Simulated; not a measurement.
## Guessed and relaxed cells of B₃As₄

This trial cell of B₃As₄ was written down by chemical analogy (P-3m1, No. 164). Its size is a guess.

start.cif

```cif
data_structure
_symmetry_space_group_name_H-M 'P-3m1'
_symmetry_Int_Tables_number 164
_cell_length_a 3.4200
_cell_length_b 3.4200
_cell_length_c 22.2500
_cell_angle_alpha 90.000
_cell_angle_beta 90.000
_cell_angle_gamma 120.000
_cell_volume 225.38
loop_
_atom_site_label
_atom_site_type_symbol
_atom_site_symmetry_multiplicity
_atom_site_Wyckoff_symbol
_atom_site_fract_x
_atom_site_fract_y
_atom_site_fract_z
_atom_site_occupancy
B1 B 2 d 0.66667 0.33333 0.80500 1
B2 B 2 d 0.66667 0.33333 0.72700 1
B3 B 2 c 0.00000 0.00000 0.46130 1
As1 As 2 d 0.33333 0.66667 0.03450 1
As2 As 2 c 0.00000 0.00000 0.83300 1
As3 As 2 d 0.33333 0.66667 0.69900 1
As4 As 2 d 0.33333 0.66667 0.43340 1
```

All numbers below come from DFT PBE, scalar-relativistic, plane waves, PAW. Cutoff 420 eV, Gaussian smearing, Γ-centred meshes. Cell and atoms relax first on a coarse mesh, the cell is then made exact in the group found at 0.06 to 0.08 Å, and last on a converged mesh; the steps can't lower the symmetry of their start. No spin polarisation.

end.cif

```cif
data_structure
_symmetry_space_group_name_H-M 'P-3m1'
_symmetry_Int_Tables_number 164
_cell_length_a 3.3930
_cell_length_b 3.3930
_cell_length_c 22.0908
_cell_angle_alpha 90.000
_cell_angle_beta 90.000
_cell_angle_gamma 120.000
_cell_volume 220.24
loop_
_atom_site_label
_atom_site_type_symbol
_atom_site_symmetry_multiplicity
_atom_site_Wyckoff_symbol
_atom_site_fract_x
_atom_site_fract_y
_atom_site_fract_z
_atom_site_occupancy
B1 B 2 d 0.66667 0.33333 0.80693 1
B2 B 2 d 0.66667 0.33333 0.72715 1
B3 B 2 c 0.00000 0.00000 0.46025 1
As1 As 2 d 0.33333 0.66667 0.03408 1
As2 As 2 c 0.00000 0.00000 0.83683 1
As3 As 2 d 0.33333 0.66667 0.69286 1
As4 As 2 d 0.33333 0.66667 0.42810 1
```

The symmetry stays P-3m1 (No. 164). The volume per atom shrinks by 2.3 %, from 16.1 to 15.7 Å³. The shortest distance goes from 1.72 Å (B–B) to 1.76 Å (B–B).

| Quantity | Value |
| --- | --- |
| Volume per atom | 15.7 Å³ |
| Density | 5.0 g/cm³ |
| Formation energy | +0.29 eV/atom |
| Gap on the 12×12×2 mesh of the 14-atom cell | 0 eV (a metal) |

Formation energies are uncorrected and refer to the elements' standard structures at the same level. A positive value: parting into the elements would lower its energy.

The last run used Gaussian smearing of 0.10 eV. No dispersion correction is applied, so the spacing and binding between layers, chains or molecules are poorly described. The reference form of As is held partly by dispersion forces, which this level lacks. A structure relaxed within its symmetry needn't be a true minimum. Another cell of the same search, in P-43m, lies 68 meV/atom lower, so this cell isn't the stable form at this level.

Timing: 3 of the runs behind this (PBE cell relaxation; inputs of 7 to 14 atoms) took 41 s to 7.1 min of wall time each, on one thread of Arm Neoverse V1. Launch command: `dft run input.yaml --threads 1 --pin off --max-ram 2560MiB --backend cpu --events-out ev --progress --plain --runs-dir out`. The hosts were shared, so the times are rough. The program was a development build.
